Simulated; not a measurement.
Input and command of a calculation (plane waves; scalar-relativistic PAW potentials unless the input names others):

```yaml
crystal:
  lattice:
    - [6.0660570382, 0.0, 0.0]
    - [0.0, 2.9886431089, 0.0]
    - [0.0, 0.0, 7.9634064076]
  atoms:
    - { symbol: Sc, position: [0.0137996599, 0.75, 0.185785784] }
    - { symbol: Sc, position: [0.9862003401, 0.25, 0.814214216] }
    - { symbol: Sc, position: [0.4862003401, 0.25, 0.685785784] }
    - { symbol: Sc, position: [0.5137996599, 0.75, 0.314214216] }
    - { symbol: Ru, position: [0.8348541691, 0.75, 0.5405599393] }
    - { symbol: Ru, position: [0.1651458309, 0.25, 0.4594400607] }
    - { symbol: Ru, position: [0.6651458309, 0.25, 0.0405599393] }
    - { symbol: Ru, position: [0.3348541691, 0.75, 0.9594400607] }
basis:
  ecutwfc: 420
kpoints:
  mp_grid: { grid: [6, 12, 6] }
hamiltonian:
  xc: pbe
scf:
  occupations: { method: gaussian, width: 0.1 }
  convergence: { dr2_threshold: 1.0e-14 }
  max_iter: 80
output:
  forces: true
  eigenvalues: true
  stress: true
```

```bash
dft run input.yaml --threads 1 --pin off --max-ram 2560MiB --backend cpu --events-out ev --progress --plain --runs-dir out
```

Abridged log:
```
Basis set: ecut = 420 eV, 2807 PW (Γ), exchange–correlation on 90×40×108 points (8 copies of the dense FFT grid, shifted against one another)
Bands: 65, of which v1, the nominal top of the filled ones, is band 54 counted from 1 (53 counted from 0)
Symmetry: 8 space group operations
k-points: 112 of 432
SCF iter   1: F=—  HF=-32059.112771 eV  |F-HF|=—  |Δ(HF+E_count)|=         —  Δρ=1.09e-2  dr2=1.15e-1  ethr=1.77e-3  ⟨swp⟩=5.0  Hψ=22929  notcnv=0
SCF iter   2: F=—  HF=-32059.104199 eV  |F-HF|=—  |Δ(HF+E_count)|=   8.57e-3  Δρ=4.36e-3  dr2=1.53e-2  ethr=1.07e-4  ⟨swp⟩=1.2  Hψ=8426  notcnv=0
SCF iter   3: F=—  HF=-32059.103402 eV  |F-HF|=—  |Δ(HF+E_count)|=   7.97e-4  Δρ=8.90e-4  dr2=6.40e-4  ethr=1.42e-5  ⟨swp⟩=2.0  Hψ=8805  notcnv=0
SCF iter   4: F=—  HF=-32059.103554 eV  |F-HF|=—  |Δ(HF+E_count)|=   1.51e-4  Δρ=1.56e-4  dr2=2.87e-5  ethr=5.92e-7  ⟨swp⟩=2.3  Hψ=10633  notcnv=0
SCF iter   5: F=—  HF=-32059.103547 eV  |F-HF|=—  |Δ(HF+E_count)|=   6.86e-6  Δρ=3.56e-5  dr2=1.47e-6  ethr=2.65e-8  ⟨swp⟩=2.2  Hψ=12206  notcnv=0
SCF iter   6: F=—  HF=-32059.103547 eV  |F-HF|=—  |Δ(HF+E_count)|=   8.15e-8  Δρ=7.54e-6  dr2=6.64e-8  ethr=1.36e-9  ⟨swp⟩=2.3  Hψ=10167  notcnv=0
SCF iter   7: F=—  HF=-32059.103547 eV  |F-HF|=—  |Δ(HF+E_count)|=   5.33e-9  Δρ=2.05e-6  dr2=7.37e-9  ethr=6.14e-11  ⟨swp⟩=2.5  Hψ=11180  notcnv=0
SCF iter   8: F=—  HF=-32059.103547 eV  |F-HF|=—  |Δ(HF+E_count)|=  6.33e-10  Δρ=6.65e-7  dr2=4.38e-10  ethr=6.82e-12  ⟨swp⟩=2.1  Hψ=10056  notcnv=0
SCF iter   9: F=—  HF=-32059.103547 eV  |F-HF|=—  |Δ(HF+E_count)|=  4.37e-11  Δρ=1.86e-7  dr2=5.69e-11  ethr=4.06e-13 (applied; sched 1.00e-12)  ⟨swp⟩=2.3  Hψ=12363  notcnv=0
SCF iter  10: F=—  HF=-32059.103547 eV  |F-HF|=—  |Δ(HF+E_count)|=  3.64e-12  Δρ=6.58e-8  dr2=3.76e-12  ethr=5.27e-14 (applied; sched 1.00e-12)  ⟨swp⟩=2.0  Hψ=11660  notcnv=0  defer=374
SCF iter  11: F=—  HF=-32059.103547 eV  |F-HF|=—  |Δ(HF+E_count)|=  3.64e-12  Δρ=1.53e-8  dr2=2.99e-13  ethr=3.48e-15 (applied; sched 1.00e-12)  ⟨swp⟩=2.5  Hψ=12297  notcnv=0  defer=374
SCF iter  12: F=—  HF=-32059.103547 eV  |F-HF|=—  |Δ(HF+E_count)|=  3.64e-12  Δρ=5.11e-9  dr2=2.25e-14  ethr=2.77e-16 (applied; sched 1.00e-12)  ⟨swp⟩=2.2  Hψ=11065  notcnv=0  defer=374
SCF iter  13: F=-32059.103547 eV  HF=-32059.103547 eV  |F-HF|=0.00e0  |Δ(HF+E_count)|=  3.64e-12  Δρ=1.25e-9  dr2=1.42e-15  ethr=1.00e-12  ⟨swp⟩=7.9  Hψ=23534  notcnv=0
SCF 1 converged in 13 iterations: F = -32059.103547 eV  dr2 = 1.42e-15
SCF converged after 13 iterations
Free energy (F): -32059.103547 eV
Harris-Foulkes:  -32059.103547 eV  (|F-HF|=0.00e0)
Internal energy: -32059.054189 eV  (E = F + TS)
E sigma→0 (E₀):  -32059.078868 eV
Entropy (-TS):   -0.049358 eV (-6.170 meV/atom)
Fermi energy:    14.830717 eV
--- Forces (eV/Å), atoms counted from 1 ---
  atom   1  Sc    -0.00063955     0.00000000    -0.00399537
  atom   2  Sc     0.00063955     0.00000000     0.00399537
  atom   3  Sc     0.00063955     0.00000000    -0.00399537
  atom   4  Sc    -0.00063955     0.00000000     0.00399537
  atom   5  Ru     0.00122189     0.00000000     0.00051610
  atom   6  Ru    -0.00122189     0.00000000    -0.00051610
  atom   7  Ru    -0.00122189     0.00000000     0.00051610
  atom   8  Ru     0.00122189     0.00000000    -0.00051610
--- Stress (GPa, compression-positive) ---
        0.005655       0.000000       0.000000
        0.000000       0.021503       0.000000
        0.000000       0.000000       0.026410
  P = ⅓ Tr σ = 0.0179 GPa (0.179 kbar)
```

One setting here is needlessly strict: a threshold far tighter than needed (scf.convergence.dr2_threshold: not typed → 1e-14). It leaves the result as it was and can only cost iterations: the run converged in 13 SCF iterations with an energy at zero smearing within 0.01 meV/atom of the reference's, pressure 0.02 GPa, largest force 0.004 eV/Å, no gap on the mesh. A reference run on usual settings, whose relaxation ended at this geometry, converged, and the end of its own relaxation has pressure 0.02 GPa, largest force 0.004 eV/Å, no gap on the mesh.

It took 110 s on 1 thread of Arm Neoverse V1, with other jobs on the host, peak memory 0.87 GiB.